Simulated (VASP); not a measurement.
Input of a VASP 6.6.1 run:

INCAR

```
ALGO     = Normal         # electronic algorithm
EDIFF    = 1E-7           # SCF threshold, eV
ENCUT    = 520            # plane-wave cutoff, eV
GGA      = PE             # functional
ISIF     = 2              # what is computed and relaxed
ISMEAR   = 0              # smearing method
LASPH    = T              # aspherical terms in the spheres
LCHARG   = F              # write CHGCAR
LREAL    = F              # projectors in reciprocal space
LWAVE    = F              # write WAVECAR
NBANDS   = 26             # bands
NELM     = 100            # most SCF steps
PREC     = Accurate       # precision mode
SIGMA    = 0.1            # smearing width, eV
```

KPOINTS

```
k-points
0
Gamma
  6 4 4
```

POSCAR

```
Si
1.0
    3.3776730900      0.0000000000      0.0000000000
    0.0000000000      5.8015120100      0.0000000000
    0.0000000000      0.0000000000      6.1155175900
Si
8
Direct
    0.1439704100      0.5629558500      0.1590805600
    0.1439704100      0.9370441500      0.6590805600
    0.6439704100      0.0629558500      0.8409194400
    0.3560295900      0.9370441500      0.1590805600
    0.8560295900      0.0629558500      0.3409194400
    0.8560295900      0.4370441500      0.8409194400
    0.6439704100      0.4370441500      0.3409194400
    0.3560295900      0.5629558500      0.6590805600
```

Potentials or basis: VASP PAW PBE potentials, release 64 (Si).

The run is started by

```sh
$ cat potpaw_PBE.64/Si/POTCAR > POTCAR
$ mpirun -np 1 vasp_std > vasp.out
```

(1) What does it give for the band gap on the k mesh?

(2) Estimate the pressure.

(3) Predict the largest force.

Answers

(1) none (metal or under the smearing width).

(2) 33.5 GPa.

(3) 1.885 eV/Å.

Caveat: the pressure on the cell as given is tens of GPa; forces of over 1 eV/Å show positions far from the minimum, so gaps and moduli don't describe the material at rest.

The PBE single point behind this (8 atoms in its input) took 94 s (wall time) on one MPI rank of Intel Xeon Platinum 8375C (Ice Lake). The host was shared with other jobs, which can slow a run.
